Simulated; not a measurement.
The calculation used an electronic-structure code, DFT PBE, scalar-relativistic, plane waves, PAW. All cells share a 420 eV cutoff and Γ-centred k meshes spaced about 0.3 Å⁻¹ or finer (0.25 for metals, 2π included). No spin polarisation in the final relaxations.

These are static total energies at zero pressure. All come from trial cells, and lower structures may exist.

Question: Order these relaxed structures of Li₂Si₂Au₃ by energy, lowest first, with the energy over the lowest of them.
A.

Space group P2/m (No. 10). a = 5.173 Å, b = 4.175 Å, c = 5.528 Å, α = 90.00°, β = 105.39°, γ = 90.00°
```
atom  site  symmetry       x       y       z
  Li    1d       2/m  0.5000  0.0000  0.0000
  Li    1g       2/m  0.5000  0.0000  0.5000
  Si    2n         m  0.7560  0.5000  0.3000
  Au    2n         m  0.2486  0.5000  0.1770
  Au    1c       2/m  0.0000  0.0000  0.5000
```

B.

Space group C2/m (No. 12). a = 10.301 Å, b = 4.314 Å, c = 5.913 Å, α = 90.00°, β = 109.72°, γ = 90.00°
| atom | site | symmetry | x | y | z |
| --- | --- | --- | --- | --- | --- |
| Li | 4i | m | 0.6174 | 0.0000 | 0.8241 |
| Si | 4i | m | 0.5996 | 0.5000 | 0.1738 |
| Au | 4i | m | 0.7985 | 0.5000 | 0.6806 |
| Au | 2c | 2/m | 0.0000 | 0.0000 | 0.5000 |

C.

Space group P-4m2 (No. 115). a = 4.306 Å, b = 4.306 Å, c = 6.204 Å, α = 90.00°, β = 90.00°, γ = 90.00°
| atom | site | symmetry | x | y | z |
| --- | --- | --- | --- | --- | --- |
| Li | 2g | 2mm. | 0.5000 | 0.0000 | 0.7715 |
| Si | 2g | 2mm. | 0.0000 | 0.5000 | 0.7555 |
| Au | 1c | -4m2 | 0.5000 | 0.5000 | 0.5000 |
| Au | 1b | -4m2 | 0.5000 | 0.5000 | 0.0000 |
| Au | 1d | -4m2 | 0.0000 | 0.0000 | 0.5000 |

D.

Space group I4/mmm (No. 139). a = 4.197 Å, b = 4.197 Å, c = 15.394 Å, α = 90.00°, β = 90.00°, γ = 90.00°
```
atom  site  symmetry       x       y       z
  Li    4e       4mm  0.5000  0.5000  0.1134
  Si    4e       4mm  0.0000  0.0000  0.1550
  Au    4d      -4m2  0.0000  0.5000  0.2500
  Au    2a     4/mmm  0.0000  0.0000  0.0000
```

Answer: B (0 meV/atom), A (35 meV/atom), C (66 meV/atom), D (88 meV/atom). Forms: B C2/m; A P2/m; C P-4m2; D I4/mmm. Counting Au or Li atoms around Si (for each partner element, those within 1.25 times its shortest distance or 1.15 times the sum of covalent radii, where it is the nearest in units of that sum or under 1.3; a plus sign parts groups by distance over the sum of covalent radii): B has Si 3+6; A has Si 10; C has Si 6+6; D has Si 5+4+1. B holds Si–Si pairs (shortest 2.36 Å) (bonds between like non-metal atoms; other contacts aren't counted).

These runs have no spin–orbit coupling, which can matter for Au. A magnetic state wasn't ruled out in cells without spin, among them C2/m, P2/m, P-4m2, I4/mmm. With atoms moved at random, P-4m2 came back. Without a clear test, and held by symmetry: C2/m, P2/m and I4/mmm. Some candidate types were left out of the draw beforehand, so a known form may be missing.

Run times: 8 of the runs behind this (PBE cell relaxation; inputs of 7 atoms) needed 14 s to 3 min of wall time each (median 59 s), on one thread of Intel Xeon 6975P-C (Granite Rapids). Launch command: `dft run input.yaml --threads 1 --pin off --max-ram 2560MiB --backend cpu --events-out ev --progress --plain --runs-dir out`. The hosts were shared, so the times are rough. The program was a development build.
